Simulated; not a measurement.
All numbers below come from DFT PBE, scalar-relativistic, plane waves, PAW. Cutoff 420 eV, Γ-centred meshes of about 0.25 Å⁻¹ or finer for metals and 0.3 Å⁻¹ for insulators (2π included), Gaussian smearing. No spin polarisation.

These are static total energies at zero pressure.

Two forms of Al6O were relaxed alike.

A.

```yaml
crystal:
  lattice:
    - [2.88639, 0.00000, 0.00000]
    - [-1.44320, 2.49969, 0.00000]
    - [0.00000, 0.00000, 14.48804]
  atoms:
    - { symbol: Al, position: [0.33333, 0.66667, 0.06946] }
    - { symbol: Al, position: [0.00000, 0.00000, 0.86179] }
    - { symbol: Al, position: [0.66667, 0.33333, 0.69921] }
    - { symbol: Al, position: [0.00000, 0.00000, 0.38155] }
    - { symbol: Al, position: [0.33333, 0.66667, 0.54079] }
    - { symbol: Al, position: [0.66667, 0.33333, 0.22409] }
    - { symbol: O, position: [0.00000, 0.00000, 0.00410] }
```

B.

```yaml
crystal:
  lattice:
    - [2.85438, 0.00000, 0.00000]
    - [-1.42719, 2.47197, 0.00000]
    - [0.00000, 0.00000, 14.41487]
  atoms:
    - { symbol: Al, position: [0.66667, 0.33333, 0.41928] }
    - { symbol: Al, position: [0.33333, 0.66667, 0.58072] }
    - { symbol: Al, position: [0.66667, 0.33333, 0.90001] }
    - { symbol: Al, position: [0.33333, 0.66667, 0.09999] }
    - { symbol: Al, position: [0.00000, 0.00000, 0.26014] }
    - { symbol: Al, position: [0.00000, 0.00000, 0.73986] }
    - { symbol: O, position: [0.00000, 0.00000, 0.00000] }
```

Question: Which form is favoured at zero pressure, and by what margin per atom?

Answer: A is lower, by 172 meV/atom. A has space group P3m1 (No. 156), 14.9 Å³/atom and no gap on its mesh; B has space group P-3m1 (No. 164), 14.5 Å³/atom and no gap. Counting Al atoms around O (those within 1.25 times the shortest such distance or 1.15 times the sum of covalent radii), A has O 4 and B has O 6. In A, Al on its first site has 3 O at 1.92 Å and 9 Al at 2.79–2.89 Å; Al on its second site is surrounded by 1 O at 2.06 Å and 9 Al at 2.89 Å; O is surrounded by 3 Al at 1.92 Å and 1 Al at 2.06 Å; 4 more sites not described. In B, Al on its first site is surrounded by 12 Al at 2.82–2.85 Å; Al on its second site has 3 O at 2.19 Å and 9 Al at 2.84–2.85 Å; around O lie 6 Al at 2.19 Å; 1 more site not described. Both come from trial cells of a structure search.

Trial moments fell under 0.15 μB along the way in P3m1 and P-3m1; another start might hold them. With atoms moved at random, A came back. B had no clear such test and can be a saddle point.

Wall time of the runs, where recorded: PBE single point (4 runs, 7 atoms), 4.5 to 7.5 s each on one thread; PBE cell relaxation (2 runs, 7 atoms), 15 to 29 s each on one thread; PBE phonon run, 2.8 min on 3 threads. They ran on Intel Xeon 6975P-C (Granite Rapids). Launch command of the longest: `dft run input.yaml --threads 3 --pin off --max-ram 7680MiB --backend cpu --events-out ev --progress --plain --runs-dir out`. Each time covers all that its run computed. The hosts were shared, and the program was a development build.
